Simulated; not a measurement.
Level of theory: DFT PBE, scalar-relativistic, plane waves, PAW. All cells share a 420 eV cutoff and Γ-centred k meshes spaced at most about 0.3 Å⁻¹ (about 0.25 or finer for metals, 2π included). No spin polarisation.

These are static total energies at zero pressure.

**Question.** Order these relaxed structures of AlB₂N₃ by energy, lowest first, with the energy over the lowest of them.
1.

```cif
data_structure
_symmetry_space_group_name_H-M 'P-1'
_symmetry_Int_Tables_number 2
_cell_length_a 4.6657
_cell_length_b 4.6661
_cell_length_c 7.0369
_cell_angle_alpha 92.817
_cell_angle_beta 90.627
_cell_angle_gamma 119.759
_cell_volume 132.72
loop_
_atom_site_label
_atom_site_type_symbol
_atom_site_symmetry_multiplicity
_atom_site_Wyckoff_symbol
_atom_site_fract_x
_atom_site_fract_y
_atom_site_fract_z
_atom_site_occupancy
Al1 Al 2 i 0.81042 0.81598 0.14141 1
B1 B 2 i 0.50257 0.17056 0.20777 1
B2 B 2 i 0.16238 0.51077 0.20777 1
N1 N 2 i 0.54971 0.16074 0.78075 1
N2 N 2 i 0.78718 0.78102 0.84566 1
N3 N 2 i 0.16936 0.54098 0.78033 1
```

2.

```cif
data_structure
_symmetry_space_group_name_H-M 'P-6m2'
_symmetry_Int_Tables_number 187
_cell_length_a 2.7122
_cell_length_b 2.7122
_cell_length_c 26.9444
_cell_angle_alpha 90.000
_cell_angle_beta 90.000
_cell_angle_gamma 120.000
_cell_volume 171.65
loop_
_atom_site_label
_atom_site_type_symbol
_atom_site_symmetry_multiplicity
_atom_site_Wyckoff_symbol
_atom_site_fract_x
_atom_site_fract_y
_atom_site_fract_z
_atom_site_occupancy
Al1 Al 2 i 0.66667 0.33333 0.83891 1
B1 B 1 f 0.66667 0.33333 0.50000 1
B2 B 2 h 0.33333 0.66667 0.66619 1
B3 B 1 c 0.33333 0.66667 0.00000 1
N1 N 2 g 0.00000 0.00000 0.81923 1
N2 N 1 b 0.00000 0.00000 0.50000 1
N3 N 2 g 0.00000 0.00000 0.66611 1
N4 N 1 a 0.00000 0.00000 0.00000 1
```

**Answer.** 1 (0 meV/atom), 2 (580 meV/atom). Forms: cell 1 P-1; cell 2 P-6m2. Counting N atoms around Al and B (those within 1.25 times the shortest such distance or 1.15 times the sum of covalent radii; a plus sign parts nearer from farther groups): cell 1 has Al 3+1, B 3; cell 2 has Al 3, B 3. Origin: cell 1, invented, then shaken at random and relaxed again; cell 2, invented. The lowest form computed isn't among them: it has space group Cm (No. 8), 9.1 Å³/atom and lies 29 meV/atom below the best shown.

Weakly bound directions are ill-defined at this level, which has no dispersion term (P-1, P-6m2), and this can change margins and order among such cells. Cells relaxed within their symmetry can be saddle points. Some structure types and database cells were kept out of the candidates from the start, so a known form may be missing.
